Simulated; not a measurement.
## Kick test of a cell of YbNi2P2

It was reached by relaxing an invented guess, and it needn't be the stable form of this composition.

Level of theory: DFT PBE, scalar-relativistic, plane waves, PAW. Cutoff 420 eV; k points 12×12×12 on the computed 5-atom cell (Γ-centred); Gaussian smearing, width 0.10 eV; no spin polarisation.

The cell below (5 atoms, space group I4/mmm (No. 139)) is relaxed within its symmetry.

```
CELL_PARAMETERS angstrom
-1.93196 1.93196 4.69926
1.93196 -1.93196 4.69926
1.93196 1.93196 -4.69926
ATOMIC_POSITIONS crystal
Yb 0.00000 0.00000 0.00000
Ni 0.25000 0.75000 0.50000
Ni 0.75000 0.25000 0.50000
P 0.62225 0.62225 0.00000
P 0.37775 0.37775 0.00000
```

For the test a repeat of it with 10 atoms (edges 3.86, 5.44, 7.71 Å) was strained at random (σ = 1.5 % a component), the atoms were moved at random (σ = 0.05 Å), and all was relaxed again on a coarse 6×6×6 mesh (in the run’s order of axes) with 0.20 eV smearing, with no symmetry imposed.

The 4f shell of Yb is treated without a Hubbard U. Trial moments died out on the coarse mesh, so the last step has no spin; another magnetic start might hold.

Question: Is the structure stable against such a distortion?

Answer: It returns, within 1 meV/atom of the unmoved cell on that mesh and with the same symmetry when read at 0.1 Å. So it is stable against the distortions that fit this cell and that this random move excites. Modes that don't fit the cell aren't tested.

Wall-clock times, where recorded: PBE single point (10 atoms), 31 s; PBE cell relaxation (3 runs, 5 to 10 atoms), 45 s to 9.9 min each. They ran on one thread of Intel Xeon 6975P-C (Granite Rapids). Launch command: `dft run input.yaml --threads 1 --pin off --max-ram 2560MiB --backend cpu --events-out ev --progress --plain --runs-dir out`. The times give a sense of scale, and aren't a controlled comparison. The hosts were shared with other jobs. The program was a development build.
